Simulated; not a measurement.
Method: DFT PBE, scalar-relativistic, plane waves, PAW, and for the lanthanide a 4f-in-core norm-conserving potential. All cells share a 690 eV cutoff and Γ-centred k meshes spaced about 0.3 Å⁻¹ or finer (0.25 for metals, 2π included). No spin polarisation.

Temperature and zero-point effects are left out.

Two relaxed structures of SmSb:

A.

```yaml
crystal:
  lattice:
    - [4.44217, 0.00000, 0.00000]
    - [-2.22109, 3.84703, 0.00000]
    - [0.00000, 0.00000, 14.96904]
  atoms:
    - { symbol: Sm, position: [0.33333, 0.66667, 0.37828] }
    - { symbol: Sm, position: [0.66667, 0.33333, 0.87828] }
    - { symbol: Sm, position: [0.66667, 0.33333, 0.62172] }
    - { symbol: Sm, position: [0.33333, 0.66667, 0.12172] }
    - { symbol: Sb, position: [0.66667, 0.33333, 0.25000] }
    - { symbol: Sb, position: [0.33333, 0.66667, 0.75000] }
    - { symbol: Sb, position: [0.00000, 0.00000, 0.50000] }
    - { symbol: Sb, position: [0.00000, 0.00000, 0.00000] }
```

B.

```yaml
crystal:
  lattice:
    - [2.09965, -5.94144, 0.00000]
    - [2.09965, 5.94144, 0.00000]
    - [0.00000, 0.00000, 4.77199]
  atoms:
    - { symbol: Sm, position: [0.62397, 0.37603, 0.25000] }
    - { symbol: Sm, position: [0.37603, 0.62397, 0.75000] }
    - { symbol: Sb, position: [0.88648, 0.11352, 0.25000] }
    - { symbol: Sb, position: [0.11352, 0.88648, 0.75000] }
```

Question: Which would you expect to be lower, and how large is the difference?

Answer: A is lower, by 93 meV/atom. A has space group P6_3/mmc (No. 194), 32.0 Å³/atom and no gap on its mesh; B has space group Cmcm (No. 63), 29.8 Å³/atom and no gap. Counting Sb atoms around Sm (those within 1.25 times the shortest such distance or 1.15 times the sum of covalent radii, 1.27 where that leaves under three; a plus sign parts nearer from farther groups), A has Sm 6 and B has Sm 5+2. The lower one is the more open, so pressure narrows the difference. In A, Sm has 6 Sb at 3.15–3.20 Å; Sb on a site of symmetry -6m2 is surrounded by 6 Sm at 3.20 Å; around Sb on a site of symmetry -3m lie 6 Sm at 3.15 Å. In B, around Sm lie 5 Sb at 3.12–3.18 Å, 2 Sb at 3.52 Å and 2 Sm at 3.79 Å; Sb has 5 Sm at 3.12–3.18 Å, 2 Sm at 3.52 Å and 2 Sb at 3.60 Å. Both come from trial cells of a structure search, whose lowest cell (rock salt type, Fm-3m, 31.3 Å³/atom) lies 56 meV/atom below the lower of the two. The part of the Crystallography Open Database at hand lists SmSb in space group No. 225, which no cell shown has.

These runs have no spin–orbit coupling, which can matter for Sb. Cells relaxed within their symmetry can be saddle points. Some structure types and database cells were kept out of the candidates from the start, so a known form may be missing.

The lanthanide is trivalent by construction, without f bands, f moments or other valences.

Cost: 3 of the runs behind this (PBE cell relaxation; inputs of 2 to 8 atoms) took 19 s to 2.8 min of wall time each, on one thread of Intel Xeon 6975P-C (Granite Rapids). Launch command: `dft run input.yaml --threads 1 --pin off --max-ram 2816MiB --backend cpu --events-out ev --progress --plain --runs-dir out`. The hosts were shared, so the times are rough. The program was a development build.
